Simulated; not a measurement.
## Mo₃Se₄ — ⁹⁷Mo nuclear quadrupole resonance

Cell: a COD entry, its atoms then relaxed with PBE in this cell.

Space group R-3:H (No. 148); a = 9.5450, c = 11.2100 Å, γ = 120.00°.

| site | Wyckoff | site symmetry | x | y | z |
| --- | --- | --- | --- | --- | --- |
| Mo | 18f | 1 | 0.8288 | 0.8484 | 0.3944 |
| Se7 | 18f | 1 | 0.9615 | 0.6705 | 0.4181 |
| Se13 | 6c | 3. | 0.0000 | 0.0000 | 0.2138 |

One atom of each set is listed; the run and its k-mesh use a cell of 14 atoms with edges of 6.66, 6.66, 6.66 Å.

The numbers come from a DFT calculation (PBEsol, plane waves and PAW, scalar-relativistic, 420 eV cutoff, Γ-centred 6×6×6 k-points, Fermi–Dirac smearing 0.05 eV).

⁹⁷Mo: I = 5/2, Q = 255.0 mb (year-2017 value). Static lattice, zero field.

Task: The simulated lines lie at 4.62, 6.15 MHz. What are |C_Q|, η and |V_zz| at Mo?

Result: For I = 5/2 and η = 0 the lines are 3|C_Q|/20 and twice that; η pulls their ratio below 2. Here |C_Q| = 22.0 MHz, η = 0.67 and |V_zz| = 3.57 × 10²¹ V/m². The calculation gives V_zz positive; the lines don't show the sign. The site has 5 Se at 2.54–2.61 Å; also 4 Mo at 2.68–2.83 Å.

The largest force is 0.3 eV/Å, so the atoms aren't at the calculated equilibrium and relaxing them would move these values. With no gap above 0.1 eV, as in a metal, the gradients can converge slowly in k. Without spin–orbit coupling (the program notes it for Mo) the gradients can shift by some per cent, and by up to a factor of two, as the program warns.

The run took 29 s of wall time (1.8 min of CPU time) and 1.8 GiB at its peak, on 4 threads of Intel Xeon Platinum 8259CL CPU @ 2.50GHz (Skylake/Cascade Lake) (x86_64; 16 cores open to the job, memory cap 8.0 GiB, no GPU), a shared host with a load of 0.4 a core.
